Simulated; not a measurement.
# BaThO3 (perovskite): zero-pressure volume and bulk modulus with RPBE + D4

What volume and stiffness does RPBE + D4 give for BaThO3 (perovskite)?

Program: an electronic-structure code. Level of theory: DFT RPBE + D4, scalar-relativistic, plane waves, PAW. These are calculated values, not measurements.

## 1. Starting point

Symmetry: Pm-3m, No. 221, cubic system. The conventional cell has a = 4.480 Å, b = 4.480 Å, c = 4.480 Å, α = 90.00°, β = 90.00°, γ = 90.00°. Ba (site symmetry m-3m) has 12 O at 3.17 Å as nearest neighbours. Around Th (site symmetry m-3m) lie 6 O at 2.24 Å. O (site symmetry 4/mmm) is surrounded by 2 Th at 2.24 Å and 4 Ba at 3.17 Å.

As a file:

```
Ba Th O
1.0
     4.48000    0.00000    0.00000
     0.00000    4.48000    0.00000
     0.00000    0.00000    4.48000
Ba Th O
1 1 3
Direct
  0.00000 0.00000 0.00000
  0.50000 0.50000 0.50000
  0.00000 0.50000 0.50000
  0.50000 0.50000 0.00000
  0.50000 0.00000 0.50000
```

An earlier run on this cell at PBE gave 9.69 GPa at 17.983 Å³/atom (6×6×6 mesh), mesh gap 3.00 eV. The cell is compressed at this level.

## 2. At the given cell

The input, input.yaml:

```yaml
crystal:
  lattice:
    - [4.4800017937, 0.0, 0.0]
    - [0.0, 4.4800017937, 0.0]
    - [0.0, 0.0, 4.4800017937]
  atoms:
    - { symbol: Ba, position: [0.0, 0.0, 0.0] }
    - { symbol: Th, position: [0.5, 0.5, 0.5] }
    - { symbol: O, position: [0.0, 0.5, 0.5] }
    - { symbol: O, position: [0.5, 0.5, 0.0] }
    - { symbol: O, position: [0.5, 0.0, 0.5] }
basis:
  ecutwfc: 420
  ecutrho_ratio: 4
kpoints:
  mp_grid: { grid: [6, 6, 6] }
hamiltonian:
  xc: rpbe
  dispersion: d4
scf:
  occupations: { method: gaussian, width: 0.05 }
output:
  forces: true
  stress: true
  eigenvalues: true
```

Command:

```
> dft run input.yaml --threads 8 --pin off --max-ram 12288MiB --backend cpu --events-out ev --progress --plain --runs-dir out
```

Log, shortened:

```text
Warning: RAYON_NUM_THREADS=8 ignored (pool sized by the plan → 8); use --threads N
[...]
Pseudopotentials: kind: paw
Pseudopotential: Ba, paw, valence charge 10, recommended cutoff 420 eV (normal), Ba.paw
Pseudopotential: Th, paw, valence charge 12, recommended cutoff 420 eV (normal), Th.paw
Pseudopotential: O, paw, valence charge 6, recommended cutoff 420 eV (normal), O.paw
Functional definition: RPBE
[...]
Crystal: 5 atoms, lattice volume = 89.916 Å³
Basis set: ecut = 420 eV, 1791 PW (Γ), exchange–correlation on 60×60×60 points (8 copies of the dense FFT grid, shifted against one another)
Bands: 25, of which v1, the nominal top of the filled ones, is band 20 counted from 1 (19 counted from 0)
Symmetry: 48 space group operations
Space group: Pm-3m (ITA 221), of the structure as read, at distance tolerance 4.5e-5 Å
k-points: 20 of 216
[...]
SCF iter   1: F=—  HF=-20929.395579 eV  |F-HF|=—  |Δ(HF+E_count)|=         —  Δρ=3.31e-3  dr2=7.99e-3  ethr=1.77e-3  ⟨swp⟩=7.0  Hψ=2784  notcnv=0
[...]
SCF iter   8: F=-20929.399000 eV  HF=-20929.399000 eV  |F-HF|=6.11e-9  |Δ(HF+E_count)|=   7.90e-9  Δρ=2.81e-6  dr2=9.17e-9  ethr=2.50e-10  ⟨swp⟩=8.9  Hψ=2394  notcnv=0
[...]
SCF converged after 8 iterations
Free energy (F): -20929.399000 eV
[...]
E sigma→0 (E₀):  -20929.399000 eV
Fermi energy:    12.024373 eV
[...]
--- Forces (eV/Å), atoms counted from 1 ---
  atom   1  Ba    -0.00000000     0.00000000     0.00000000
  atom   2  Th    -0.00000000    -0.00000000     0.00000000
  atom   3  O      0.00000000    -0.00000000    -0.00000000
  atom   4  O      0.00000000    -0.00000000    -0.00000000
  atom   5  O      0.00000000    -0.00000000    -0.00000000
[...]
--- Stress (GPa, compression-positive) ---
        8.785732       0.000000       0.000000
        0.000000       8.785732       0.000000
        0.000000       0.000000       8.785732
  P = ⅓ Tr σ = 8.7857 GPa (87.857 kbar)
--- Band table (eV; the first three rows and the last of 20) ---
  k-point 0: bands = ["-25.6182", "-16.8639", "-6.4860", "-6.4860", "-6.2211", "-4.6705", "-4.6705", "-4.6705", "-1.9017", "-1.9017", "-1.9017", "8.2937", "8.2937", "8.2937", "8.3597", "8.3597", "8.3597", "10.4728", "10.4728", "10.4728", "13.5756", "13.5756", "13.8783", "14.0342", "14.0342"]
[...]
```

Wall time 0.8 s (8 threads of Arm Neoverse V1, shared host); peak memory 0.5 GiB.

In short: volume 17.983 Å³/atom, pressure 8.79 GPa, mesh gap 3.10 eV.

## 3. Stepping to 19.036 Å³/atom

Changes to input.yaml since step 2:

```diff
@@ -2,5 +2,5 @@
   lattice:
-    - [4.4800017937, 0.0, 0.0]
-    - [0.0, 4.4800017937, 0.0]
-    - [0.0, 0.0, 4.4800017937]
+    - [4.565814465, 0.0, 0.0]
+    - [0.0, 4.565814465, 0.0]
+    - [0.0, 0.0, 4.565814465]
   atoms:
```

Command:

```
> dft run input.yaml --threads 8 --pin off --max-ram 12288MiB --backend cpu --events-out ev --progress --plain --runs-dir out
```

Log:

```text
Warning: RAYON_NUM_THREADS=8 ignored (pool sized by the plan → 8); use --threads N
Engine: dft, aarch64-unknown-linux-gnu
Pseudopotentials: kind: paw
Pseudopotential: Ba, paw, valence charge 10, recommended cutoff 420 eV (normal), Ba.paw
Pseudopotential: Th, paw, valence charge 12, recommended cutoff 420 eV (normal), Th.paw
Pseudopotential: O, paw, valence charge 6, recommended cutoff 420 eV (normal), O.paw
Functional definition: RPBE
  parameter kappa = 0.804
  parameter beta = 0.06672455060314922
  exchange = rpbe_x(kappa = kappa, mu = beta*pi^2/3)
  correlation = pbe_c(beta = beta)
Crystal: 5 atoms, lattice volume = 95.182 Å³
Basis set: ecut = 420 eV, 1863 PW (Γ), exchange–correlation on 64×64×64 points (8 copies of the dense FFT grid, shifted against one another)
Bands: 25, of which v1, the nominal top of the filled ones, is band 20 counted from 1 (19 counted from 0)
Symmetry: 48 space group operations
Space group: Pm-3m (ITA 221), of the structure as read, at distance tolerance 4.6e-5 Å
k-points: 20 of 216
Non-local potential: Ba, projectors of the file, l = 0: 3, l = 1: 2, l = 2: 2, l = 3: 2
Non-local potential: Th, projectors of the file, l = 0: 3, l = 1: 2, l = 2: 2, l = 3: 3
Non-local potential: O, projectors of the file, l = 0: 2, l = 1: 2, l = 2: 1
PAW form: soft (Blöchl's): semilocal exchange-correlation on the pseudo side does not see the compensation charge
PAW frozen core: Ba, regenerated for the run's functional, and the local potential with it (the file was generated under x = pbe(κ = 0.804, μ = 0.2195149727645171), c = pbe(β = 0.06672455060314922))
PAW frozen core: Th, regenerated for the run's functional, and the local potential with it (the file was generated under x = pbe(κ = 0.804, μ = 0.2195149727645171), c = pbe(β = 0.06672455060314922))
PAW frozen core: O, regenerated for the run's functional, and the local potential with it (the file was generated under x = pbe(κ = 0.804, μ = 0.2195149727645171), c = pbe(β = 0.06672455060314922))
PAW one-centre angular grid: Ba, 194 points (default); XC on 64 Gauss nodes
PAW one-centre angular grid: Th, 590 points (default); XC on 64 Gauss nodes
PAW one-centre angular grid: O, 110 points (default); XC on 64 Gauss nodes
Initial density: superposition of atomic densities (neutral atoms: chi_scale 0, normalization atom), corrected by the library's trained network
Initial wavefunctions: pseudopotential atomic-orbital guess
Functional: x = rpbe, c = pbe(β = 0.06672455060314922)
SCF iter   1: F=—  HF=-20929.558311 eV  |F-HF|=—  |Δ(HF+E_count)|=         —  Δρ=3.26e-3  dr2=8.52e-3  ethr=1.77e-3  ⟨swp⟩=7.1  Hψ=2770  notcnv=0
preconditioner: auto → Resta (q_TF=auto, 2.361 Å⁻¹)  ε∞=4.1  [insulator: Δε(μ)=3.374 eV  Ē_g=12.922 eV  σ=0.050 eV  W_gap=1.00  n_scr=18 (ndim 8)  ℏωp=22.8 eV  f_vac=0.003  D(μ)=0.00/eV (n_scr^D=0)  ε∞_Penn≈4.1]
SCF iter   2: F=—  HF=-20929.560560 eV  |F-HF|=—  |Δ(HF+E_count)|=   2.25e-3  Δρ=2.24e-3  dr2=2.49e-3  ethr=2.13e-5  ⟨swp⟩=2.1  Hψ=1009  notcnv=0  defer=3
SCF iter   3: F=—  HF=-20929.561051 eV  |F-HF|=—  |Δ(HF+E_count)|=   4.91e-4  Δρ=1.00e-3  dr2=1.04e-3  ethr=6.21e-6  ⟨swp⟩=2.0  Hψ=706  notcnv=0  defer=7
SCF iter   4: F=—  HF=-20929.561400 eV  |F-HF|=—  |Δ(HF+E_count)|=   3.49e-4  Δρ=4.26e-4  dr2=1.98e-4  ethr=2.60e-6  ⟨swp⟩=2.8  Hψ=876  notcnv=0  defer=7
SCF iter   5: F=—  HF=-20929.561454 eV  |F-HF|=—  |Δ(HF+E_count)|=   5.37e-5  Δρ=9.39e-5  dr2=1.02e-5  ethr=4.96e-7  ⟨swp⟩=2.0  Hψ=660  notcnv=0  defer=7
SCF iter   6: F=—  HF=-20929.561083 eV  |F-HF|=—  |Δ(HF+E_count)|=   3.70e-4  Δρ=2.27e-5  dr2=8.79e-7  ethr=2.55e-8  ⟨swp⟩=2.0  Hψ=848  notcnv=0  defer=7
SCF iter   7: F=—  HF=-20929.561084 eV  |F-HF|=—  |Δ(HF+E_count)|=   7.66e-7  Δρ=1.56e-5  dr2=2.72e-7  ethr=2.20e-9  ⟨swp⟩=2.2  Hψ=813  notcnv=0  defer=7
SCF iter   8: F=-20929.561084 eV  HF=-20929.561084 eV  |F-HF|=2.15e-8  |Δ(HF+E_count)|=   2.61e-8  Δρ=4.60e-6  dr2=2.72e-8  ethr=2.50e-10  ⟨swp⟩=9.7  Hψ=2496  notcnv=0
SCF 1 converged in 8 iterations: F = -20929.561084 eV  dr2 = 2.72e-8
SCF converged after 8 iterations
Free energy (F): -20929.561084 eV
Harris-Foulkes:  -20929.561084 eV  (|F-HF|=2.15e-8)
Internal energy: -20929.561084 eV  (E = F + TS)
E sigma→0 (E₀):  -20929.561084 eV
Fermi energy:    11.150327 eV
--- Per-component energies (eV) ---
  E_band       = -40.199335
  E_kinetic    = 927.531339
  E_local      = -1812.315212  (includes V_loc(G=0)·N_el)
  E_nonlocal   = 356.866322
  E_hartree    = 637.519269
  E_xc         = -784.666930
  E_vxc        = -601.068138  (∫ρ·V_xc dr)
  E_paw        = -17779.363083  (= ΣΔE_a)
  E_vpaw       = -186.253064  (= ΣTr[D̂ρ^β])
  E_aug_tail   = 0.007240  (compensation charges beyond the density's cutoff)
  E_ewald      = -2472.841447
  E_disp       = -2.148073  (pairwise vdW)
  E_core_change = -0.150509  (= ΣΔE_core)
  E_smearing   = -0.000000  (= −TS)
  E_closure    = -0.000000  (closes the sum)
  Σ components = -20929.561084   (vs F -20929.561084, Δ=0.00e0)
--- Forces (eV/Å), atoms counted from 1 ---
  atom   1  Ba    -0.00000000     0.00000000     0.00000000
  atom   2  Th     0.00000000    -0.00000000     0.00000000
  atom   3  O      0.00000000     0.00000000     0.00000000
  atom   4  O      0.00000000     0.00000000     0.00000000
  atom   5  O     -0.00000000    -0.00000000     0.00000000
  max |Σ_I F_I| component: 4.23e-29 eV/Å
--- Stress (GPa, compression-positive) ---
        1.395142       0.000000       0.000000
        0.000000       1.395142       0.000000
        0.000000       0.000000       1.395142
  P = ⅓ Tr σ = 1.3951 GPa (13.951 kbar)
--- Band table (eV; the first three rows and the last of 20) ---
  k-point 0: bands = ["-26.6977", "-17.7390", "-7.0293", "-7.0293", "-6.8582", "-5.5097", "-5.5097", "-5.5097", "-2.7835", "-2.7835", "-2.7835", "7.7276", "7.7276", "7.7276", "7.7541", "7.7541", "7.7541", "9.4657", "9.4657", "9.4657", "12.8347", "12.8347", "12.8710", "13.2388", "13.2388"]
  k-point 1: bands = ["-26.6946", "-17.7366", "-7.6955", "-7.0270", "-6.9359", "-5.4950", "-5.4950", "-4.4876", "-2.7906", "-2.7906", "-2.7648", "7.5333", "7.6089", "7.6269", "7.6269", "7.6917", "7.6917", "8.7921", "9.4150", "9.4150", "13.1232", "13.1364", "13.3494", "13.4045", "13.6139"]
  k-point 2: bands = ["-26.6882", "-17.7319", "-8.4280", "-7.0222", "-6.9912", "-5.4652", "-5.4652", "-3.0751", "-2.8055", "-2.8055", "-2.6818", "6.8487", "7.3951", "7.4602", "7.4602", "7.5518", "7.5518", "7.7151", "9.3297", "9.3297", "13.6513", "13.7363", "13.7721", "14.4707", "14.4707"]
  k-point 19: bands = ["-26.6601", "-17.7070", "-8.6782", "-8.6782", "-8.6782", "-3.0138", "-3.0138", "-3.0138", "-2.1870", "-2.1870", "-2.1870", "5.9566", "5.9566", "6.5067", "6.5067", "6.5067", "6.8108", "8.6717", "8.6717", "8.6717", "13.5274", "13.5274", "13.5274", "14.4105", "15.0947"]
```

It took 0.81 s on 8 threads of Arm Neoverse V1, shared host; peak memory 0.51 GiB.

Result: volume 19.036 Å³/atom, pressure 1.40 GPa, gap on the mesh 3.37 eV.

## 4. Stepping to 19.278 Å³/atom

Changes to input.yaml since step 3:

```diff
@@ -2,5 +2,5 @@
   lattice:
-    - [4.565814465, 0.0, 0.0]
-    - [0.0, 4.565814465, 0.0]
-    - [0.0, 0.0, 4.565814465]
+    - [4.585026554, 0.0, 0.0]
+    - [0.0, 4.585026554, 0.0]
+    - [0.0, 0.0, 4.585026554]
   atoms:
```

Command:

```
> dft run input.yaml --threads 8 --pin off --max-ram 12288MiB --backend cpu --events-out ev --progress --plain --runs-dir out
```

Log, shortened:

```text
Warning: RAYON_NUM_THREADS=8 ignored (pool sized by the plan → 8); use --threads N
[...]
Pseudopotentials: kind: paw
Pseudopotential: Ba, paw, valence charge 10, recommended cutoff 420 eV (normal), Ba.paw
Pseudopotential: Th, paw, valence charge 12, recommended cutoff 420 eV (normal), Th.paw
Pseudopotential: O, paw, valence charge 6, recommended cutoff 420 eV (normal), O.paw
Functional definition: RPBE
[...]
Crystal: 5 atoms, lattice volume = 96.389 Å³
Basis set: ecut = 420 eV, 1863 PW (Γ), exchange–correlation on 64×64×64 points (8 copies of the dense FFT grid, shifted against one another)
Bands: 25, of which v1, the nominal top of the filled ones, is band 20 counted from 1 (19 counted from 0)
Symmetry: 48 space group operations
Space group: Pm-3m (ITA 221), of the structure as read, at distance tolerance 4.6e-5 Å
k-points: 20 of 216
[...]
SCF iter   1: F=—  HF=-20929.563153 eV  |F-HF|=—  |Δ(HF+E_count)|=         —  Δρ=3.26e-3  dr2=8.80e-3  ethr=1.77e-3  ⟨swp⟩=7.1  Hψ=2763  notcnv=0
[...]
SCF iter   8: F=-20929.566032 eV  HF=-20929.566032 eV  |F-HF|=2.25e-8  |Δ(HF+E_count)|=   2.60e-8  Δρ=4.66e-6  dr2=2.86e-8  ethr=2.50e-10  ⟨swp⟩=9.8  Hψ=2529  notcnv=0
[...]
SCF converged after 8 iterations
Free energy (F): -20929.566032 eV
[...]
E sigma→0 (E₀):  -20929.566032 eV
Fermi energy:    10.955585 eV
[...]
--- Forces (eV/Å), atoms counted from 1 ---
  atom   1  Ba    -0.00000000     0.00000000    -0.00000000
  atom   2  Th     0.00000000     0.00000000     0.00000000
  atom   3  O      0.00000000     0.00000000     0.00000000
  atom   4  O      0.00000000     0.00000000    -0.00000000
  atom   5  O      0.00000000    -0.00000000    -0.00000000
[...]
--- Stress (GPa, compression-positive) ---
       -0.030233       0.000000       0.000000
       -0.000000      -0.030233       0.000000
       -0.000000       0.000000      -0.030233
  P = ⅓ Tr σ = -0.0302 GPa (-0.302 kbar)
--- Band table (eV; the first three rows and the last of 20) ---
[... band rows left out ...]
[...]
```

Run time: 0.82 s. Hardware: 8 threads of Arm Neoverse V1, shared host; peak memory 0.51 GiB.

This gives: volume 19.278 Å³/atom, pressure -0.03 GPa, gap on the mesh 3.40 eV.

## 5. Volume × 0.98 of the new zero

Changes to input.yaml since step 4:

```diff
@@ -2,5 +2,5 @@
   lattice:
-    - [4.585026554, 0.0, 0.0]
-    - [0.0, 4.585026554, 0.0]
-    - [0.0, 0.0, 4.585026554]
+    - [4.5542536365, 0.0, 0.0]
+    - [0.0, 4.5542536365, 0.0]
+    - [0.0, 0.0, 4.5542536365]
   atoms:
```

Command:

```
> dft run input.yaml --threads 8 --pin off --max-ram 12288MiB --backend cpu --events-out ev --progress --plain --runs-dir out
```

Log:

```text
Warning: RAYON_NUM_THREADS=8 ignored (pool sized by the plan → 8); use --threads N
Engine: dft, aarch64-unknown-linux-gnu
Pseudopotentials: kind: paw
Pseudopotential: Ba, paw, valence charge 10, recommended cutoff 420 eV (normal), Ba.paw
Pseudopotential: Th, paw, valence charge 12, recommended cutoff 420 eV (normal), Th.paw
Pseudopotential: O, paw, valence charge 6, recommended cutoff 420 eV (normal), O.paw
Functional definition: RPBE
  parameter kappa = 0.804
  parameter beta = 0.06672455060314922
  exchange = rpbe_x(kappa = kappa, mu = beta*pi^2/3)
  correlation = pbe_c(beta = beta)
Crystal: 5 atoms, lattice volume = 94.461 Å³
Basis set: ecut = 420 eV, 1839 PW (Γ), exchange–correlation on 64×64×64 points (8 copies of the dense FFT grid, shifted against one another)
Bands: 25, of which v1, the nominal top of the filled ones, is band 20 counted from 1 (19 counted from 0)
Symmetry: 48 space group operations
Space group: Pm-3m (ITA 221), of the structure as read, at distance tolerance 4.6e-5 Å
k-points: 20 of 216
Non-local potential: Ba, projectors of the file, l = 0: 3, l = 1: 2, l = 2: 2, l = 3: 2
Non-local potential: Th, projectors of the file, l = 0: 3, l = 1: 2, l = 2: 2, l = 3: 3
Non-local potential: O, projectors of the file, l = 0: 2, l = 1: 2, l = 2: 1
PAW form: soft (Blöchl's): semilocal exchange-correlation on the pseudo side does not see the compensation charge
PAW frozen core: Ba, regenerated for the run's functional, and the local potential with it (the file was generated under x = pbe(κ = 0.804, μ = 0.2195149727645171), c = pbe(β = 0.06672455060314922))
PAW frozen core: Th, regenerated for the run's functional, and the local potential with it (the file was generated under x = pbe(κ = 0.804, μ = 0.2195149727645171), c = pbe(β = 0.06672455060314922))
PAW frozen core: O, regenerated for the run's functional, and the local potential with it (the file was generated under x = pbe(κ = 0.804, μ = 0.2195149727645171), c = pbe(β = 0.06672455060314922))
PAW one-centre angular grid: Ba, 194 points (default); XC on 64 Gauss nodes
PAW one-centre angular grid: Th, 590 points (default); XC on 64 Gauss nodes
PAW one-centre angular grid: O, 110 points (default); XC on 64 Gauss nodes
Initial density: superposition of atomic densities (neutral atoms: chi_scale 0, normalization atom), corrected by the library's trained network
Initial wavefunctions: pseudopotential atomic-orbital guess
Functional: x = rpbe, c = pbe(β = 0.06672455060314922)
SCF iter   1: F=—  HF=-20929.549921 eV  |F-HF|=—  |Δ(HF+E_count)|=         —  Δρ=3.27e-3  dr2=8.40e-3  ethr=1.77e-3  ⟨swp⟩=7.1  Hψ=2760  notcnv=0
preconditioner: auto → Resta (q_TF=auto, 2.364 Å⁻¹)  ε∞=4.1  [insulator: Δε(μ)=3.341 eV  Ē_g=12.946 eV  σ=0.050 eV  W_gap=1.00  n_scr=18 (ndim 8)  ℏωp=22.9 eV  f_vac=0.003  D(μ)=0.00/eV (n_scr^D=0)  ε∞_Penn≈4.1]
SCF iter   2: F=—  HF=-20929.552227 eV  |F-HF|=—  |Δ(HF+E_count)|=   2.31e-3  Δρ=2.23e-3  dr2=2.45e-3  ethr=2.10e-5  ⟨swp⟩=2.0  Hψ=1032  notcnv=0  defer=3
SCF iter   3: F=—  HF=-20929.552729 eV  |F-HF|=—  |Δ(HF+E_count)|=   5.02e-4  Δρ=1.01e-3  dr2=1.03e-3  ethr=6.13e-6  ⟨swp⟩=2.0  Hψ=707  notcnv=0  defer=7
SCF iter   4: F=—  HF=-20929.553069 eV  |F-HF|=—  |Δ(HF+E_count)|=   3.41e-4  Δρ=4.28e-4  dr2=1.99e-4  ethr=2.58e-6  ⟨swp⟩=2.7  Hψ=874  notcnv=0  defer=7
SCF iter   5: F=—  HF=-20929.553122 eV  |F-HF|=—  |Δ(HF+E_count)|=   5.27e-5  Δρ=9.40e-5  dr2=1.01e-5  ethr=4.97e-7  ⟨swp⟩=2.0  Hψ=660  notcnv=0  defer=7
SCF iter   6: F=—  HF=-20929.552744 eV  |F-HF|=—  |Δ(HF+E_count)|=   3.78e-4  Δρ=2.26e-5  dr2=8.61e-7  ethr=2.53e-8  ⟨swp⟩=2.0  Hψ=842  notcnv=0  defer=7
SCF iter   7: F=—  HF=-20929.552745 eV  |F-HF|=—  |Δ(HF+E_count)|=   7.31e-7  Δρ=1.55e-5  dr2=2.65e-7  ethr=2.15e-9  ⟨swp⟩=2.1  Hψ=786  notcnv=0  defer=7
SCF iter   8: F=-20929.552744 eV  HF=-20929.552745 eV  |F-HF|=2.15e-8  |Δ(HF+E_count)|=   2.63e-8  Δρ=4.61e-6  dr2=2.70e-8  ethr=2.50e-10  ⟨swp⟩=9.9  Hψ=2513  notcnv=0
SCF 1 converged in 8 iterations: F = -20929.552744 eV  dr2 = 2.70e-8
SCF converged after 8 iterations
Free energy (F): -20929.552744 eV
Harris-Foulkes:  -20929.552745 eV  (|F-HF|=2.15e-8)
Internal energy: -20929.552744 eV  (E = F + TS)
E sigma→0 (E₀):  -20929.552744 eV
Fermi energy:    11.263868 eV
--- Per-component energies (eV) ---
  E_band       = -36.251308
  E_kinetic    = 928.410632
  E_local      = -1804.449936  (includes V_loc(G=0)·N_el)
  E_nonlocal   = 357.018009
  E_hartree    = 635.265305
  E_xc         = -784.902383
  E_vxc        = -601.397904  (∫ρ·V_xc dr)
  E_paw        = -17779.469500  (= ΣΔE_a)
  E_vpaw       = -186.363649  (= ΣTr[D̂ρ^β])
  E_aug_tail   = 0.007234  (compensation charges beyond the density's cutoff)
  E_ewald      = -2479.118677
  E_disp       = -2.162920  (pairwise vdW)
  E_core_change = -0.150509  (= ΣΔE_core)
  E_smearing   = -0.000000  (= −TS)
  E_closure    = -0.000000  (closes the sum)
  Σ components = -20929.552744   (vs F -20929.552744, Δ=0.00e0)
--- Forces (eV/Å), atoms counted from 1 ---
  atom   1  Ba    -0.00000000     0.00000000     0.00000000
  atom   2  Th     0.00000000     0.00000000    -0.00000000
  atom   3  O      0.00000000     0.00000000    -0.00000000
  atom   4  O      0.00000000    -0.00000000    -0.00000000
  atom   5  O      0.00000000    -0.00000000    -0.00000000
  max |Σ_I F_I| component: 6.57e-29 eV/Å
--- Stress (GPa, compression-positive) ---
        2.290989      -0.000000       0.000000
        0.000000       2.290989       0.000000
        0.000000       0.000000       2.290989
  P = ⅓ Tr σ = 2.2910 GPa (22.910 kbar)
--- Band table (eV; the first three rows and the last of 20) ---
  k-point 0: bands = ["-26.5552", "-17.6238", "-6.9583", "-6.9583", "-6.7760", "-5.3977", "-5.3977", "-5.3977", "-2.6677", "-2.6677", "-2.6677", "7.8018", "7.8018", "7.8018", "7.8329", "7.8329", "7.8329", "9.5954", "9.5954", "9.5954", "12.9320", "12.9320", "13.0021", "13.3432", "13.3432"]
  k-point 1: bands = ["-26.5519", "-17.6214", "-7.6239", "-6.9559", "-6.8577", "-5.3825", "-5.3825", "-4.3680", "-2.6752", "-2.6752", "-2.6478", "7.6114", "7.6813", "7.7004", "7.7004", "7.7700", "7.7700", "8.9139", "9.5431", "9.5431", "13.2266", "13.2370", "13.4549", "13.5358", "13.7232"]
  k-point 2: bands = ["-26.5452", "-17.6166", "-8.3620", "-6.9510", "-6.9150", "-5.3514", "-5.3514", "-2.9439", "-2.6910", "-2.6910", "-2.5533", "6.9319", "7.4649", "7.5337", "7.5337", "7.6270", "7.6270", "7.8096", "9.4549", "9.4549", "13.7603", "13.8487", "13.8797", "14.5922", "14.5922"]
  k-point 19: bands = ["-26.5158", "-17.5906", "-8.6146", "-8.6146", "-8.6146", "-2.9062", "-2.9062", "-2.9062", "-2.0249", "-2.0249", "-2.0249", "6.0275", "6.0275", "6.5807", "6.5807", "6.5807", "6.9087", "8.7559", "8.7559", "8.7559", "13.6388", "13.6388", "13.6388", "14.5418", "15.2359"]
```

It took 0.81 s on 8 threads of Arm Neoverse V1, shared host; peak memory 0.5 GiB.

In short: volume 18.892 Å³/atom, pressure 2.29 GPa, mesh gap 3.34 eV.

(Part 1 of 2 ends here.)
